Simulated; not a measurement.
# LaGa2 (101): surface energy and levels

The task, for LaGa2: cut the (101) surface, relax it and get its surface energy and levels.

Method: DFT PBE, scalar-relativistic, plane waves, PAW.

2 further runs of the same task are left out: 2 set aside as unsound or not needed.

## 1. The starting structure

Symmetry: P6/mmm, No. 191, hexagonal system. Conventional cell: a = 4.332 Å, b = 4.332 Å, c = 4.460 Å, α = 90.00°, β = 90.00°, γ = 120.00°. Around La (site symmetry 6/mmm) lie 12 Ga at 3.35 Å. Ga (site symmetry -6m2) has 3 Ga at 2.50 Å as nearest neighbours.

Coordinates:

```
CELL_PARAMETERS angstrom
4.33238 0.00000 0.00000
-2.16619 3.75195 0.00000
0.00000 0.00000 4.46001
ATOMIC_POSITIONS crystal
La 0.00000 0.00000 0.00000
Ga 0.33333 0.66667 0.50000
Ga 0.66667 0.33333 0.50000
```

It is the result of an earlier relaxation at this level (volume 24.17 Å³/atom; gap on the mesh: none (metal)).

## 2. Bulk reference on the slab's mesh

The input, input.yaml:

```yaml
crystal:
  lattice:
    - [4.3323827868, 0.0, 0.0]
    - [-2.1661913934, 5.8282810844, 0.0]
    - [2.1661913934, 2.4153185569, 2.8711307401]
  atoms:
    - { symbol: La, position: [0.0, 0.0, 0.0] }
    - { symbol: Ga, position: [0.8333333333, 0.5, 0.8333333333] }
    - { symbol: Ga, position: [0.1666666667, 0.5, 0.1666666667] }
basis:
  ecutwfc: 420
kpoints:
  mp_grid: { grid: [9, 6, 12] }
hamiltonian:
  xc: pbe
scf:
  occupations: { method: gaussian, width: 0.1 }
output:
  forces: true
  stress: true
  eigenvalues: true
```

Command:

```
> dft run input.yaml --threads 2 --pin off --max-ram 5632MiB --backend cpu --events-out ev --progress --plain --runs-dir out
```

Standard output (excerpt; [...] marks lines left out):

```text
Warning: crystal.symmetry: narrowed to the stabiliser of the k-point mesh — unitary ops 24 → 2; excluded 22 operations that carry a point of the 9×6×12 mesh (shift [0, 0, 0]) off the mesh (the run samples exactly the mesh kpoints.mp_grid names, as under crystal.symmetry.detect: false, and [...]
Warning: RAYON_NUM_THREADS=2 ignored (pool sized by the plan → 2); use --threads N
[...]
Pseudopotentials: kind: paw
Pseudopotential: La, paw, valence charge 11, recommended cutoff 420 eV (normal), La.paw
Pseudopotential: Ga, paw, valence charge 13, recommended cutoff 420 eV (normal), Ga.paw
Functional definition: PBE
[...]
Crystal: 3 atoms, lattice volume = 72.497 Å³
Basis set: ecut = 420 eV, 1437 PW (Γ), exchange–correlation on 60×90×60 points (8 copies of the dense FFT grid, shifted against one another)
[...]
SCF iter   1: F=—  HF=-13818.249214 eV  |F-HF|=—  |Δ(HF+E_count)|=         —  Δρ=1.87e-3  dr2=5.79e-3  ethr=1.77e-3  ⟨swp⟩=5.0  Hψ=28947  notcnv=0
[...]
SCF iter   6: F=-13818.246720 eV  HF=-13818.246720 eV  |F-HF|=1.81e-9  |Δ(HF+E_count)|=   1.78e-7  Δρ=1.12e-5  dr2=9.22e-8  ethr=2.70e-10  ⟨swp⟩=5.1  Hψ=40496  notcnv=0
[...]
SCF converged after 6 iterations
Free energy (F): -13818.246720 eV
[...]
E sigma→0 (E₀):  -13818.243132 eV
Entropy (-TS):   -0.007176 eV (-2.392 meV/atom)
Fermi energy:    10.282223 eV
[...]
--- Forces (eV/Å), atoms counted from 1 ---
  atom   1  La     0.00000000     0.00000000     0.00000000
  atom   2  Ga     0.00304875     0.00141477    -0.00184408
  atom   3  Ga    -0.00304875    -0.00141477     0.00184408
[...]
--- Stress (GPa, compression-positive) ---
        0.011042      -0.009249      -0.009067
       -0.009249      -0.028960       0.045114
       -0.009067       0.045114      -0.014717
  P = ⅓ Tr σ = -0.0109 GPa (-0.109 kbar)
--- Band table (eV; the first three rows and the last of 326) ---
[... band rows left out ...]
[...]
```

It took 16 s on 2 threads of Arm Neoverse V1, shared host; peak memory 0.68 GiB.

## 3. A run with other settings

input.yaml: that of step 2 with these lines changed.

```diff
@@ -17,5 +17,9 @@
   occupations: { method: gaussian, width: 0.1 }
+  max_iter: 75
 output:
   forces: true
+  eigenvalues: true
   stress: true
-  eigenvalues: true
+magnetization:
+  spin_polarized: true
+  initial_magnetization: 1
```

Command:

```
> dft run input.yaml --threads 2 --pin off --max-ram 5632MiB --backend cpu --events-out ev --progress --plain --runs-dir out
```

Standard output (excerpt; [...] marks lines left out):

```text
Warning: crystal.symmetry: narrowed to the stabiliser of the k-point mesh — unitary ops 24 → 2; excluded 22 operations that carry a point of the 9×6×12 mesh (shift [0, 0, 0]) off the mesh (the run samples exactly the mesh kpoints.mp_grid names, as under crystal.symmetry.detect: false, and [...]
Warning: RAYON_NUM_THREADS=2 ignored (pool sized by the plan → 2); use --threads N
[...]
[... 4 set-up lines as earlier in the session ...]
[...]
Crystal: 3 atoms, lattice volume = 72.497 Å³
[...]
WARN: the starting moments were not kept: the SCF closed with an absolute magnetisation of 7.9e-6 μB, where they sum to 1 μB in size (3 sites). That is at most 0.1 of that sum. Measured as dr2_m measures the in/out step, that magnetisation stands 3.3e-12 eV from none, at or under the [...]
Per-site moments (μB) at R_I (Å): [(-2.234703900059026e-6, 1.3823021960642334), (2.503394942306098e-7, 1.0317872268704096), (2.5033949421042884e-7, 1.0317872268704096)]
Free energy (F): -13818.246720 eV
[...]
E sigma→0 (E₀):  -13818.243132 eV
Entropy (-TS):   -0.007176 eV (-2.392 meV/atom)
Fermi energy:    10.282204 eV
[...]
--- Forces (eV/Å), atoms counted from 1 ---
  atom   1  La     0.00000000     0.00000000     0.00000000
  atom   2  Ga     0.00304305     0.00141570    -0.00184332
  atom   3  Ga    -0.00304305    -0.00141570     0.00184332
[...]
--- Stress (GPa, compression-positive) ---
        0.011159      -0.009274      -0.009087
       -0.009274      -0.028760       0.045028
       -0.009087       0.045028      -0.014532
  P = ⅓ Tr σ = -0.0107 GPa (-0.107 kbar)
--- Band table (eV; the first three rows and the last of 652) ---
[... band rows left out ...]
[...]
```

It took 48 s on 2 threads of Arm Neoverse V1, shared host; peak memory 0.99 GiB.

## 4. A look at that input

The run converged and reported no error, with warnings (seeded moment not kept, symmetry narrowed by mesh). Its log warns: «crystal.symmetry: narrowed to the stabiliser of the k-point mesh — unitary ops 24 → 2; excluded 22 operations that carry a point of the 9×6×12 mesh (shift [0, 0 ...»

In the input, magnetization.spin_polarized is true; magnetization.initial_magnetization is 1. What could go wrong: unrealistic starting moment. The run ends with a total moment of 0.00 μB. Here it did no harm, as the sound run's energy shows (within 1 meV an atom).

To undo it: delete magnetization.spin_polarized and magnetization.initial_magnetization (the default then holds).

| run | ending | energy change | pressure (GPa) | gap (eV) | force (eV/Å) | cycles | time |
| --- | --- | --- | --- | --- | --- | --- | --- |
| step 2 | converged | 0 | 0.0 | 0.00 | 0.00 | 6 | 16 s |
| altered | converged | 0.0 meV/atom | 0.0 | 0.00 | 0.00 | 11 | 48 s |

With the changed spin polarisation the energy stays within 0.5 meV/atom: no moment survives, so both runs end on the same non-magnetic state.

The bulk reference has the slab's in-plane cell, mesh and smearing. Its energy with the smearing taken to zero: -4606.0810 eV/atom.

## 5. Cutting the (101) slab

Miller indices refer to the conventional cell of the relaxed bulk, P6/mmm (No. 191): a = 4.332 Å, b = 4.332 Å, c = 4.460 Å, α = 90.00°, β = 90.00°, γ = 120.00°.

Cut from the relaxed bulk: a (101) slab, 9.6 Å thick as cut, with 15 Å of vacuum; its outer planes are Ga (top) and Ga (bottom).

The slab as cut. Its planes from the bottom up:

| plane | atoms per cell | height over the lowest (Å) |
| --- | --- | --- |
| 1 | Ga | 0.00 |
| 2 | La | 0.48 |
| 3 | Ga | 0.96 |
| 4 | Ga | 2.87 |
| 5 | La | 3.35 |
| 6 | Ga | 3.83 |
| 7 | Ga | 5.74 |
| 8 | La | 6.22 |
| 9 | Ga | 6.70 |
| 10 | Ga | 8.61 |
| 11 | La | 9.09 |
| 12 | Ga | 9.57 |

(Part 1 of 3 ends here.)
